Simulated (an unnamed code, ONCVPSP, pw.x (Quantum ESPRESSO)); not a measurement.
**pw.x on fcc Mo: one setting changed**

Potential: optimised norm-conserving Vanderbilt (ONCV), ONCVPSP 4.0.1.1 (patched build), PBE; core [Ar] 3d10, reference 4s2 4p6 4d6; waves: 4s: rc 1.95 bohr, ncon 3, nbas 7, qcut 6.9 1/bohr, 2 projectors, debl 3 Ha; 4p: rc 1.85 bohr, ncon 3, nbas 6, qcut 8.1 1/bohr, 1 projector; 4d: rc 1.75 bohr, ncon 4, nbas 6, qcut 5.6 1/bohr, local; local part: the d channel; core correction: none.

The reference run (k-mesh 14³, cutoffs 85/340 Ry, Fermi–Dirac 0.01 Ry, mixing_beta 0.4, conv_thr 1e-9, no spin) gives 0.89 GPa at 16.027 Å³/atom, where all-electron LAPW gives 0.44 GPa. This run, with its own iteration cap, changes tot_charge to 3, a wrong or extreme entry chosen on purpose.

```
&control
  calculation='scf', prefix='x', pseudo_dir='./', outdir='./tmp', tstress=.true., disk_io='none'
/
&system
  ibrav=0, nat=1, ntyp=1, ecutwfc=85, ecutrho=340, nbnd=15,
  occupations='smearing', smearing='fd', degauss=0.01, tot_charge=3
/
&electrons
  conv_thr=1e-09, mixing_beta=0.4, electron_maxstep=70
/
ATOMIC_SPECIES
Mo 1.0 Mo.UPF
CELL_PARAMETERS angstrom
  0.00000000 2.00112437 2.00112437
  2.00112437 0.00000000 2.00112437
  2.00112437 2.00112437 0.00000000
ATOMIC_POSITIONS crystal
Mo 0.0000 0.0000 0.0000
K_POINTS automatic
14 14 14 0 0 0
```

```bash
pw.x < Mo.scf.in > Mo.scf.out
```

Question: How does the run end?

Answer: It converges in 7 iterations; the free energy moves by -58.37 eV/atom and the pressure by -689.72 GPa. The cell is charged against a uniform background, so energy and pressure depend on the zero of the potential and are not those of the crystal.

```
Message from routine setup:
     using ibrav=0 with symmetry is DISCOURAGED, use correct ibrav instead
     lattice parameter (alat)  =       5.3480  a.u.
     unit-cell volume          =     108.1556 (a.u.)^3
     number of electrons       =        11.00
     number of Kohn-Sham states=           15
     kinetic-energy cutoff     =      85.0000  Ry
     charge density cutoff     =     340.0000  Ry
     scf convergence threshold =      1.0E-09
     Exchange-correlation= PBE
     number of k points=   104  Fermi-Dirac smearing, width (Ry)=  0.0100
     iteration #  1     ecut=    85.00 Ry     beta= 0.40
     total energy              =    -141.51513685 Ry
     estimated scf accuracy    <       1.11709591 Ry
     iteration #  2     ecut=    85.00 Ry     beta= 0.40
     total energy              =    -141.55475491 Ry
     estimated scf accuracy    <       0.10400173 Ry
     iteration #  3     ecut=    85.00 Ry     beta= 0.40
     total energy              =    -141.57661698 Ry
     estimated scf accuracy    <       0.00107233 Ry
     iteration #  4     ecut=    85.00 Ry     beta= 0.40
     total energy              =    -141.57681827 Ry
     estimated scf accuracy    <       0.00008863 Ry
     iteration #  5     ecut=    85.00 Ry     beta= 0.40
     total energy              =    -141.57682451 Ry
     estimated scf accuracy    <       0.00000356 Ry
     iteration #  6     ecut=    85.00 Ry     beta= 0.40
     total energy              =    -141.57682470 Ry
     estimated scf accuracy    <       0.00000010 Ry
     iteration #  7     ecut=    85.00 Ry     beta= 0.40
     the Fermi energy is    18.7017 ev
!    total energy              =    -141.57682471 Ry
     estimated scf accuracy    <          6.6E-10 Ry
     smearing contrib. (-TS)   =      -0.00616402 Ry
     The total energy is F=E-TS. E is the sum of the following terms:
     one-electron contribution =     -27.36410295 Ry
     hartree contribution      =      17.26125069 Ry
     xc contribution           =     -12.65058398 Ry
     ewald contribution        =    -118.81722445 Ry
     convergence has been achieved in   7 iterations
          total   stress  (Ry/bohr**3)                   (kbar)     P=    -6888.30
     Message from routine punch:
     Nothing written, as per user request (disk_io='none')
```

The run took about 23 s on one core of a shared host (Neoverse-N1, 64 threads, 124 GiB, load 52).

The version of Quantum ESPRESSO was 7.5.
